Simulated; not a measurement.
# Ga2Cu: a relaxation

Aim: a sound relaxation of Ga2Cu. The structure is shown as the input types it.

Program: an electronic-structure code. Level of theory: Kohn-Sham DFT, with the functional, basis and potentials that each input names (as first typed). These are calculated values, not measurements.

### Step 1. The system as given

It takes space group P4/mmm (No. 123, tetragonal). Conventional cell: a = 2.870 Å, b = 2.870 Å, c = 5.805 Å, α = 90.00°, β = 90.00°, γ = 90.00°. Ga (site symmetry 4mm) is surrounded by 5 Ga at 2.52 to 2.87 Å and 4 Cu at 2.61 Å. Around Cu (site symmetry 4/mmm) lie 8 Ga at 2.61 Å and 4 Cu at 2.87 Å.

Structure file:

```cif
data_structure
_symmetry_space_group_name_H-M 'P 1'
_symmetry_Int_Tables_number 1
_cell_length_a 2.8696
_cell_length_b 2.8696
_cell_length_c 5.8050
_cell_angle_alpha 90.000
_cell_angle_beta 90.000
_cell_angle_gamma 90.000
_cell_volume 47.80
loop_
_atom_site_label
_atom_site_type_symbol
_atom_site_fract_x
_atom_site_fract_y
_atom_site_fract_z
_atom_site_occupancy
Ga1 Ga 0.50000 0.50000 0.28260 1
Ga2 Ga 0.50000 0.50000 0.71740 1
Cu1 Cu 0.00000 0.00000 0.00000 1
```

### Step 2. The calculation

input.yaml reads:

```yaml
crystal:
  lattice:
    - [2.8695744198, 0.0, 0.0]
    - [0.0, 2.8695744198, 0.0]
    - [0.0, 0.0, 5.8050216275]
  atoms:
    - { symbol: Ga, position: [0.5, 0.5, 0.2826042677] }
    - { symbol: Ga, position: [0.5, 0.5, 0.7173957323] }
    - { symbol: Cu, position: [0.0, 0.0, 0.0] }
kpoints:
  mp_grid: { grid: [13, 13, 6] }
scf:
  occupations: { method: fermi_dirac, width: 0.05 }
  max_iter: 50
hamiltonian:
  xc: pbe
  pseudopotentials: { kind: all_electron, lapw: { basis_error: 0.0005 } }
  hubbard: { sites: [{ species: Cu, l: d, u_eff: 20.0 }] }
output:
  forces: true
  stress: true
  eigenvalues: true
relax:
  f_tol: 0.005
  max_steps: 12
  cell: {}
```

The run is started by

```
$ dft run input.yaml --threads 1 --pin off --max-ram 3072MiB --backend cpu --events-out ev --progress --plain --runs-dir out
```

What happens when this is run?

The program finished normally, with warnings (filled band counts differ across k points). That alone doesn't make the input a sound one.

Look at the input: hamiltonian.hubbard.sites is [{species: Cu, l: d, u_eff: 20.0}]. The U is far outside the few eV that correlated shells need; it reshapes the shell's occupations.

To check: delete hamiltonian.hubbard.sites.

Of two timed runs behind this (inputs of 3 atoms), the shorter took 78 s of wall time and the longer 5.5 min, on one thread of Intel Xeon Platinum 8488C (Sapphire Rapids). The hosts were shared, and the program was a development build.
